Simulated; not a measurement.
# How the conductance of CoSi2/Si/NiSi2 changes with thickness

Aim: the conductance of CoSi2/Si/NiSi2 junctions as the barrier thickens. The lower electrode is CoSi2 fluorite(111), the upper one NiSi2 fluorite(111); the barrier is Si diamond(111) (whole bilayers). In the first transport cell, after relaxation, the nearest pair of electrode and barrier is Si–Si at 2.38 Å, along the normal, at the lower face and Si–Si at 2.36 Å, along the normal, at the upper one. All share a net of side 3.79 Å, which strains the lower electrode by +0.0 %, the upper one by -1.3 % and the barrier by -2.0 %, against typed lattice constants near PBE's. The first steps treat the bulk electrodes alone.

Calculated with an electronic-structure code; PBE DFT, plane waves, PAW files, in the first sound run; inputs show where later runs differ.

This is a report of a sequence of runs, with most program output left out.

### 1. Set-up

The structure is cubic, space group Fm-3m (No. 225). The conventional cell has a = 5.360 Å, b = 5.360 Å, c = 5.360 Å, α = 90.00°, β = 90.00°, γ = 90.00°. Nearest to Si lie 4 Co at 2.32 Å. Nearest to Co lie 8 Si at 2.32 Å. Farther neighbours are not listed.

Coordinates:

```cif
data_structure
_symmetry_space_group_name_H-M 'P 1'
_symmetry_Int_Tables_number 1
_cell_length_a 3.7900
_cell_length_b 3.7900
_cell_length_c 9.2840
_cell_angle_alpha 90.000
_cell_angle_beta 90.000
_cell_angle_gamma 120.000
_cell_volume 115.49
loop_
_atom_site_label
_atom_site_type_symbol
_atom_site_fract_x
_atom_site_fract_y
_atom_site_fract_z
_atom_site_occupancy
Si1 Si 0.00000 0.00000 0.00000 1
Co2 Co 0.33333 0.66667 0.08333 1
Si3 Si 0.66667 0.33333 0.16667 1
Si4 Si 0.33333 0.66667 0.33333 1
Co5 Co 0.66667 0.33333 0.41667 1
Si6 Si 0.00000 0.00000 0.50000 1
Si7 Si 0.66667 0.33333 0.66667 1
Co8 Co 0.00000 0.00000 0.75000 1
Si9 Si 0.33333 0.66667 0.83333 1
```

### 2. Layer spacing of the electrode, electrode CoSi2 fluorite(111)

The electrode is held to the junction's net and relaxed along the normal; its spacing is used for the ideal lead layers.

Input file input.yaml:

```yaml
crystal:
  lattice:
    - [3.79, 0.0, 0.0]
    - [-1.895, 3.2822362803, 0.0]
    - [0.0, 0.0, 9.283950671]
  atoms:
    - { symbol: Si, position: [0.0, 0.0, 0.0] }
    - { symbol: Co, position: [0.3333333333, 0.6666666667, 0.0833333333] }
    - { symbol: Si, position: [0.6666666667, 0.3333333333, 0.1666666667] }
    - { symbol: Si, position: [0.3333333333, 0.6666666667, 0.3333333333] }
    - { symbol: Co, position: [0.6666666667, 0.3333333333, 0.4166666667] }
    - { symbol: Si, position: [0.0, 0.0, 0.5] }
    - { symbol: Si, position: [0.6666666667, 0.3333333333, 0.6666666667] }
    - { symbol: Co, position: [0.0, 0.0, 0.75] }
    - { symbol: Si, position: [0.3333333333, 0.6666666667, 0.8333333333] }
kpoints:
  mp_grid: { grid: [12, 12, 3] }
scf:
  occupations: { method: fermi_dirac, width: 0.1 }
  max_iter: 150
hamiltonian:
  xc: pbe
relax:
  f_tol: 0.01
  max_steps: 40
  cell: { fix: [a, b, angles] }
```

Command:

```sh
$ dft run input.yaml --threads 8 --pin off --max-ram 24576MiB --backend cpu --events-out ev --progress --plain --runs-dir out
```

The job ended after 7.6 s (8 threads of Arm Neoverse V2, shared host; peak memory 0.72 GiB; 56 s of CPU time).

This run has no spin polarisation, although Co can carry a moment.

Little changed from the start: no atom moved by 0.005 Å and no cell edge by 0.1 %.

Numbers from this step:

- free energy: -19197.5981 eV
- Fermi energy: 12.86 eV
- pressure: 0.2106 GPa

### 3. The strained electrode, electrode NiSi2 fluorite(111)

System of this step: Si2Ni (NiSi2). Symmetry: R-3m, No. 166, trigonal system. Conventional cell: a = 3.790 Å, b = 3.790 Å, c = 9.490 Å, α = 90.00°, β = 90.00°, γ = 120.00°. Nearest to Si lie 4 Ni at 2.33 to 2.37 Å. Nearest to Ni lie 8 Si at 2.33 to 2.37 Å. Farther neighbours are not listed.

input.yaml, the sections that differ from step 2:

```yaml
crystal:
  lattice:
    - [3.79, 0.0, 0.0]
    - [-1.895, 3.2822362803, 0.0]
    - [0.0, 0.0, 9.4900647171]
  atoms:
    - { symbol: Si, position: [0.0, 0.0, 0.0] }
    - { symbol: Ni, position: [0.3333333333, 0.6666666667, 0.0833333333] }
    - { symbol: Si, position: [0.6666666667, 0.3333333333, 0.1666666667] }
    - { symbol: Si, position: [0.3333333333, 0.6666666667, 0.3333333333] }
    - { symbol: Ni, position: [0.6666666667, 0.3333333333, 0.4166666667] }
    - { symbol: Si, position: [0.0, 0.0, 0.5] }
    - { symbol: Si, position: [0.6666666667, 0.3333333333, 0.6666666667] }
    - { symbol: Ni, position: [0.0, 0.0, 0.75] }
    - { symbol: Si, position: [0.3333333333, 0.6666666667, 0.8333333333] }
# kpoints, scf, hamiltonian, relax: as in step 2
```

Wall time 8 s (8 threads); peak memory 0.72 GiB.

This run has no spin polarisation, although Ni can carry a moment.

The steps of the relaxation:

| step | energy less that of the first step (eV) | largest force component (eV/Å) | pressure (GPa) | volume (Å³) |
| --- | --- | --- | --- | --- |
| 1 | 0.0000 | 0.2062 | 3.97 | 118.05 |
| 2 | -0.0130 | 0.1312 | 3.23 | 118.60 |
| 3 | -0.0199 | 0.0050 | 2.56 | 119.12 |
| 4* | -0.0202 | 0.0050 | 2.56 | 119.12 |

Relaxation steps marked * repeat the geometry before them on a plane-wave basis chosen anew for their cell, so energy and pressure can jump there.

The run keeps the 36 symmetry operations that it works with, so distortions that break them were not tested.

| conventional cell, symmetrised | before | after | change |
| --- | --- | --- | --- |
| a (Å) | 3.790 | 3.790 | -0.0 % |
| b (Å) | 3.790 | 3.790 | -0.0 % |
| c (Å) | 9.490 | 9.576 | +0.9 % |
| volume (Å³/atom) | 13.12 | 13.24 | +0.9 % |

The atoms that moved most (Å, as changes of fractional coordinates times the final cell):

| atom | dx | dy | dz | length |
| --- | --- | --- | --- | --- |
| Si9 | 0.000 | 0.000 | 0.026 | 0.026 |
| Si7 | 0.000 | 0.000 | -0.026 | 0.026 |
| Si3 | 0.000 | 0.000 | 0.026 | 0.026 |
| Si1 | 0.000 | 0.000 | -0.026 | 0.026 |
| Si6 | 0.000 | 0.000 | 0.026 | 0.026 |
| Si4 | 0.000 | 0.000 | -0.026 | 0.026 |

This step gave:

* free energy: -21337.2152 eV
* Fermi energy: 13.17 eV
* pressure: 2.561 GPa

The relaxation ends with a largest force component of 0.0050 eV/Å.

### 4. Relaxation

System of this step: CoSi2/Si/NiSi2. The cell holds 14 atoms: 12 Si, 1 Co and 1 Ni. Its edges and angles: a = 3.790 Å, b = 3.790 Å, c = 34.004 Å, α = 90.0°, β = 90.0°, γ = 120.0°. Vacuum lies along c.

The starting distances are typed guesses, too rough for a quantity that is exponential in distance. A short slab in vacuum serves: only the barrier and the layers next to it are taken over, and later cells can add or drop layers in the barrier's middle. The dipole correction removes the field that unlike faces would set up across the vacuum.

Input file input.yaml:

```yaml
crystal:
  lattice:
    - [3.79, 0.0, 0.0]
    - [-1.895, 3.2822362803, 0.0]
    - [0.0, 0.0, 34.0038882583]
  atoms:
    - { symbol: Si, position: [0.33333333, 0.66666667, 0.2352672124] }
    - { symbol: Si, position: [0.0, 0.0, 0.2807715706] }
    - { symbol: Co, position: [0.33333333, 0.66666667, 0.3035237497] }
    - { symbol: Si, position: [0.66666667, 0.33333333, 0.3262759288] }
    - { symbol: Si, position: [0.66666667, 0.33333333, 0.3930330003] }
    - { symbol: Si, position: [0.0, 0.0, 0.4165789452] }
    - { symbol: Si, position: [0.0, 0.0, 0.4872167801] }
    - { symbol: Si, position: [0.33333333, 0.66666667, 0.510762725] }
    - { symbol: Si, position: [0.33333333, 0.66666667, 0.5814005599] }
    - { symbol: Si, position: [0.66666667, 0.33333333, 0.6049465048] }
    - { symbol: Si, position: [0.66666667, 0.33333333, 0.6717035763] }
    - { symbol: Ni, position: [0.0, 0.0, 0.6949608792] }
    - { symbol: Si, position: [0.33333333, 0.66666667, 0.718218182] }
    - { symbol: Si, position: [0.0, 0.0, 0.7647327876] }
kpoints:
  mp_grid: { grid: [8, 8, 1] }
scf:
  occupations: { method: fermi_dirac, width: 0.1 }
  max_iter: 150
hamiltonian:
  xc: pbe
efield:
  axis: 3
  dipole_correction: true
relax:
  f_tol: 0.04
  max_steps: 60
output:
  forces: true
```

Run time: 9.9 s. Hardware: 8 threads; peak memory 1.3 GiB.

This run has no spin polarisation, although Co and Ni can carry a moment.

Relaxation path:

| step | energy less that of the first step (eV) | largest force component (eV/Å) |
| --- | --- | --- |
| 1 | 0.0000 | 1.0537 |
| 2 | -0.1271 | 0.4246 |
| 3 | -0.1594 | 0.0730 |
| 4 | -0.1602 | 0.0394 |

Forces are held to the 6 operations that the run works with; a distortion that breaks them can't arise in this run.

The atoms that moved most (Å):

| atom | dx | dy | dz | length |
| --- | --- | --- | --- | --- |
| Ni12 | 0.000 | 0.000 | 0.162 | 0.162 |
| Si13 | 0.000 | 0.000 | 0.159 | 0.159 |
| Si4 | 0.000 | 0.000 | -0.130 | 0.130 |
| Si14 | 0.000 | 0.000 | 0.112 | 0.112 |
| Co3 | 0.000 | 0.000 | -0.104 | 0.104 |
| Si2 | 0.000 | 0.000 | -0.057 | 0.057 |
| Si9 | 0.000 | 0.000 | -0.054 | 0.054 |
| Si11 | 0.000 | 0.000 | 0.054 | 0.054 |

The relaxed structure:

```cif
data_structure
_symmetry_space_group_name_H-M 'P 1'
_symmetry_Int_Tables_number 1
_cell_length_a 3.7900
_cell_length_b 3.7900
_cell_length_c 34.0039
_cell_angle_alpha 90.000
_cell_angle_beta 90.000
_cell_angle_gamma 120.000
_cell_volume 423.00
loop_
_atom_site_label
_atom_site_type_symbol
_atom_site_fract_x
_atom_site_fract_y
_atom_site_fract_z
_atom_site_occupancy
Si1 Si 0.33333 0.66667 0.23497 1
Si2 Si 0.00000 0.00000 0.27910 1
Co3 Co 0.33333 0.66667 0.30045 1
Si4 Si 0.66667 0.33333 0.32246 1
Si5 Si 0.66667 0.33333 0.39236 1
Si6 Si 0.00000 0.00000 0.41625 1
Si7 Si 0.00000 0.00000 0.48601 1
Si8 Si 0.33333 0.66667 0.51008 1
Si9 Si 0.33333 0.66667 0.57981 1
Si10 Si 0.66667 0.33333 0.60396 1
Si11 Si 0.66667 0.33333 0.67329 1
Ni12 Ni 0.00000 0.00000 0.69972 1
Si13 Si 0.33333 0.66667 0.72291 1
Si14 Si 0.00000 0.00000 0.76802 1
```

This step gave:

- free energy: -18593.9806 eV
- Fermi energy: 2.380 eV
- work function, upper face: 5.427 eV
- work function, lower face: 5.217 eV
- dipole moment: -0.01448 e·Å
- dipole field: -0.006196 V/Å

The largest force component on a free atom ends at 0.039 eV/Å. The work functions of the outer faces are 5.22 and 5.43 eV.

### 5. Transmission over a wide range of energy

This step: PBE DFT, plane waves, PAW files; ballistic transmission by layer matching between semi-infinite leads.

System of this step: CoSi2/Si/NiSi2. The cell holds 57 atoms: 9 Co, 40 Si and 8 Ni. Its edges and angles: a = 3.790 Å, b = 3.790 Å, c = 77.021 Å, α = 90.0°, β = 90.0°, γ = 120.0°. Regions: left electrode, 26 atoms (9 Co and 17 Si); barrier, 6 atoms (6 Si); right electrode, 25 atoms (17 Si and 8 Ni). Vacuum lies along c.

The relaxed core is set between ideal electrode layers (this cell holds 6 atomic planes between the electrodes; where that differs from the relaxed slab, whole periods were copied in or cut out without a new relaxation), which the solver continues as semi-infinite leads. A wide energy window on a coarse mesh (12×12) shows where the Fermi level lies against the barrier's bands; the projected density of states shows how far the metals' states reach in.

Input file input.yaml:

```yaml
crystal:
  lattice:
    - [3.79, 0.0, 0.0]
    - [-1.895, 3.2822362803, 0.0]
    - [0.0, 0.0, 77.02061975]
  atoms:
    - { symbol: Co, position: [0.66666667, 0.33333333, 0.090884753] }
    - { symbol: Si, position: [0.0, 0.0, 0.1008953512] }
    - { symbol: Si, position: [0.66666667, 0.33333333, 0.1210145505] }
    - { symbol: Co, position: [0.0, 0.0, 0.1310251487] }
    - { symbol: Si, position: [0.33333333, 0.66666667, 0.141035747] }
    - { symbol: Si, position: [0.0, 0.0, 0.1611549462] }
    - { symbol: Co, position: [0.33333333, 0.66666667, 0.1711655445] }
    - { symbol: Si, position: [0.66666667, 0.33333333, 0.1811761427] }
[... 45 atom lines left out ...]
    - { symbol: Si, position: [0.0, 0.0, 0.867673612] }
    - { symbol: Ni, position: [0.33333333, 0.66666667, 0.8783736856] }
    - { symbol: Si, position: [0.66666667, 0.33333333, 0.8890737592] }
    - { symbol: Si, position: [0.33333333, 0.66666667, 0.909115247] }
kpoints:
  mp_grid: { grid: [8, 8, 1] }
scf:
  occupations: { method: fermi_dirac, width: 0.1 }
  max_iter: 150
hamiltonian:
  xc: pbe
output:
  transmission:
    kmesh: [12, 12]
    e_range: [-2.5, 2.5]
    de: 0.1
    leads: [[11, 14], [43, 46]]
  dos: { projected: true, e_range: [-6, 5], de: 0.05 }
  write_potential: true
  write_density: true
  volumetric_format: npy
  elf: true
```

Run time: 3.6 min. Hardware: 8 threads; peak memory 9.8 GiB; 26 min of CPU time.

This step gave:

| Item | Value |
| --- | --- |
| free energy | -118302.0026 eV |
| Fermi energy | 8.949 eV |
| level to which the leads are filled | 0 eV from the Fermi level |
| transmission at the Fermi level (a spin, zone mean) | 0.06454 |
| channels of the lower lead | 1.271 |
| channels of the upper lead | 1.076 |
| potential step in the lower lead | 5.2 meV |
| potential step in the upper lead | 5.5 meV |

One spin. Transmission, zone mean against energy, zero at the Fermi level:

| energy (eV) | transmission, zone mean |
| --- | --- |
| -2.50 | 0.215 |
| -2.30 | 0.263 |
| -2.00 | 0.390 |
| -1.90 | 0.620 |
| -1.80 | 0.293 |
| -1.50 | 0.171 |
| -1.30 | 0.146 |
| -1.10 | 0.0853 |
| -0.80 | 0.0703 |
| -0.60 | 0.0452 |
| -0.40 | 0.0565 |
| -0.10 | 0.0837 |
| 0.00 | 0.0645 |
| 0.10 | 0.120 |
| 0.40 | 0.0649 |
| 0.60 | 0.0699 |
| 0.80 | 0.0396 |
| 1.10 | 0.0319 |
| 1.30 | 0.0427 |
| 1.50 | 0.0765 |
| 1.80 | 0.0453 |
| 2.00 | 0.380 |
| 2.30 | 0.925 |
| 2.40 | 1.05 |
| 2.50 | 0.958 |

One spin. Table of open channels, zone mean by energy, zero at the Fermi level:

| energy (eV) | lower lead | upper lead |
| --- | --- | --- |
| -2.50 | 1.15 | 1.59 |
| -2.30 | 1.35 | 1.80 |
| -2.20 | 1.56 | 1.76 |
| -2.00 | 1.49 | 1.80 |
| -1.80 | 2.04 | 1.76 |
| -1.60 | 2.11 | 1.61 |
| -1.50 | 1.19 | 1.49 |
| -1.30 | 1.51 | 1.36 |
| -1.10 | 1.76 | 1.15 |
| -0.90 | 1.55 | 1.02 |
| -0.80 | 1.59 | 0.938 |
| -0.60 | 1.88 | 0.812 |
| -0.40 | 1.73 | 0.604 |
| -0.30 | 1.65 | 0.743 |
| -0.10 | 1.35 | 0.993 |
| 0.00 | 1.27 | 1.08 |
| 0.10 | 1.23 | 1.12 |
| 0.30 | 1.02 | 1.37 |
| 0.40 | 1.02 | 1.58 |
| 0.60 | 0.896 | 1.70 |
| 0.80 | 0.694 | 1.76 |
| 0.90 | 0.597 | 1.92 |
| 1.10 | 0.556 | 1.92 |
| 1.30 | 0.639 | 1.67 |
| 1.50 | 0.514 | 1.28 |
| 1.60 | 0.618 | 1.19 |
| 1.80 | 0.882 | 0.896 |
| 2.00 | 1.30 | 1.87 |
| 2.20 | 1.63 | 2.75 |
| 2.30 | 1.84 | 2.83 |
| 2.50 | 1.80 | 2.75 |

Transmission over k1 and k2. At 0.0000 eV from the Fermi level.

Ten even steps from '_' (0.000) to '@' (0.590):
```
________________________
______..__..____________
____..--....--..________
______..==__==..________
____....__@@@@__....____
______--==@@__@@==--____
______....__@@@@__....__
__________..==__==..____
__________..--....--..__
______________..__..____
________________________
________________________
```
Columns: k1 (b1) from -0.5 to 0.417; rows upwards: k2 (b2) from -0.5 to 0.417.

Open channels of the lower lead over k1 and k2. At 0.0000 eV from the Fermi level.

Ten even steps from '0' (0.00) to '9' (3.00):
```
033333300000
336636633000
336666663300
333699963330
036699996630
036699999663
003669999663
303336999633
300336666663
300033663663
000000333333
003330003330
```
Columns: k1 (b1) from -0.5 to 0.417; rows upwards: k2 (b2) from -0.5 to 0.417.

Open channels of the upper lead over k1 and k2. At 0.0000 eV from the Fermi level.

Values, 12 rows by 12 columns:
```
1.00 1.00 1.00 0.00 0.00 1.00 1.00 1.00 1.00 0.00 0.00 1.00
1.00 1.00 1.00 1.00 1.00 1.00 1.00 1.00 1.00 0.00 0.00 0.00
0.00 0.00 1.00 3.00 2.00 2.00 3.00 1.00 0.00 0.00 0.00 0.00
1.00 0.00 1.00 2.00 3.00 1.00 3.00 2.00 1.00 0.00 1.00 1.00
1.00 1.00 1.00 2.00 1.00 2.00 2.00 1.00 2.00 1.00 1.00 1.00
1.00 1.00 1.00 3.00 3.00 2.00 2.00 2.00 3.00 3.00 1.00 1.00
1.00 1.00 1.00 1.00 2.00 1.00 2.00 2.00 1.00 2.00 1.00 1.00
1.00 1.00 1.00 0.00 1.00 2.00 3.00 1.00 3.00 2.00 1.00 0.00
0.00 0.00 0.00 0.00 0.00 1.00 3.00 2.00 2.00 3.00 1.00 0.00
1.00 0.00 0.00 0.00 1.00 1.00 1.00 1.00 1.00 1.00 1.00 1.00
1.00 1.00 0.00 0.00 1.00 1.00 1.00 1.00 0.00 0.00 1.00 1.00
1.00 1.00 1.00 0.00 1.00 1.00 1.00 1.00 1.00 0.00 1.00 1.00
```
Columns: k1 (b1) from -0.5 to 0.417; rows upwards: k2 (b2) from -0.5 to 0.417.

Projected DOS an atom over height of the atomic layer and energy from the Fermi level. Layers: Co Si Si Co Si Si Co Si Si Co Si Si Co Si Si Co Si Si Co Si Si Co Si Si Co Si Si Si Si Si Si Si Si Ni Si Si Ni Si Si Ni Si Si Ni Si Si Ni Si Si Ni Si Si Ni Si Si Ni Si Si; projections on atoms miss part of the total, and the computed bands can run out at the top of the range; a column is the mean of 4 neighbouring layers, the last of those left over.

Ten even steps from '0' (0.07 states/eV) to '9' (2.73 states/eV), each cell a mean:
```
000000000000000
011111111000001
011221111011011
110000121011012
111011111111112
211111111111112
100100010000012
100000001111012
000000000111101
100000000000001
311111100000001
622321201000001
722522411000114
544844412111112
222322224222222
211211224422321
211211222955951
233333212433520
111212112322320
011111002433420
000000000222210
000000000111110
```
Columns: height of the atomic layer (Å) from 8.55 to 70.0 (not evenly spaced); rows upwards: energy from the Fermi level (eV) from -6 to 5.

ELF in the ca plane at fractional y = 0.000, with atoms of Si and Co and Ni within 0.2 Å of it. It is the smooth field of the valence electrons, not physical close to the nuclei.

Values, 6 rows by 16 columns, each cell a mean:
```
0.80 0.42 0.47 0.06 0.09 0.09 0.07 0.25 0.36 0.31 0.54 0.46 0.27 0.05 0.25 0.47
0.48 0.76 0.61 0.19 0.49 0.51 0.19 0.43 0.33 0.41 0.53 0.59 0.43 0.29 0.42 0.59
0.12 0.55 0.51 0.40 0.81 0.83 0.40 0.49 0.58 0.51 0.32 0.32 0.56 0.62 0.57 0.32
0.19 0.63 0.55 0.34 0.75 0.78 0.35 0.50 0.54 0.51 0.37 0.38 0.53 0.54 0.54 0.38
0.62 0.72 0.60 0.13 0.34 0.35 0.13 0.36 0.26 0.34 0.57 0.63 0.38 0.18 0.36 0.63
0.84 0.34 0.40 0.04 0.05 0.05 0.06 0.22 0.45 0.33 0.52 0.38 0.24 0.03 0.22 0.39
```
Columns run along c (16.0 Å, from fractional 0.48 to 0.69 of the cell), rows up along a (3.8 Å). Atoms in or near the plane, at fractional coordinates: Si at (0.49, 0.00), Ni at (0.59, 0.00), Si at (0.62, 0.00), Si at (0.68, 0.00).

Valence density in the ca plane at fractional y = 0.000, with atoms of Si and Co and Ni within 0.2 Å of it. It is the smooth field of the valence electrons, not physical close to the nuclei.

Ten steps, logarithmic in the rise over the least value, from '0' (0 e/Å³) to '9' (38 e/Å³), each cell a mean:
```
11100110000000000000015885211100100000000110
11111110000000000000012442111111100000000111
00011110000000000000001111100111110000001111
00001100000011110000001111000001111111111111
00000000000111110000001111000001111111111110
00000100000011110000001111000001111111111110
00001100000001100000001111100011111000011111
00111110000000000000011221111111110000000111
11111110000000000000014664111111100000000111
11100110000000000000026996211000100000000100
```
Columns run along c (16.0 Å, from fractional 0.48 to 0.69 of the cell), rows up along a (3.8 Å). Atoms in or near the plane, at fractional coordinates: Si at (0.49, 0.00), Ni at (0.59, 0.00), Si at (0.62, 0.00), Si at (0.68, 0.00).

Electrostatic potential energy in the ca plane at fractional y = 0.000, with atoms of Si and Co and Ni within 0.2 Å of it. With pseudopotentials it is smooth inside the atoms' cores, unlike the true potential.

Ten even steps from '0' (-50 eV) to '9' (13 eV), each cell a mean:
```
87300379999999999999982003785101589999999720
98644789999999999999996447897545799999999864
99888899999999999999999889999888999999999988
99999999999998899999999999999999988899988999
99999889999988889999989998899999888889888899
99999889999988889999989998899999988899888899
99999999999999999999999999999999999999999998
99867899999999999999998678998767899999999876
88412589999999999999984114886313689999999741
87200279999999999999971002784000489999998610
```
Columns run along c (16.0 Å, from fractional 0.48 to 0.69 of the cell; values clipped at the 3rd and 97th percentile), rows up along a (3.8 Å). Atoms in or near the plane, at fractional coordinates: Si at (0.49, 0.00), Ni at (0.59, 0.00), Si at (0.62, 0.00), Si at (0.68, 0.00).

At the Fermi level the transmission is 0.065, as a zone mean for one spin on this coarse mesh. At the Fermi level the layers of this cell's barrier hold from 0.056 to 0.13 states an eV and atom: none is empty there, through tails of the electrodes' states or through bands of its own. In the worse lead the potential repeats within 5.5 meV, which the program lets pass.

(Continued in part 2 of 2.)

[Logs are printed without paths, hosts, clocks, repeated set-up lines and the standing remarks that a program may print on its own settings, such as how far it seeks lower states.]

[Hosts, paths, dates, database ids (printed as entryN), source tags and the programs' standing remarks are cut or masked in the printed files.]
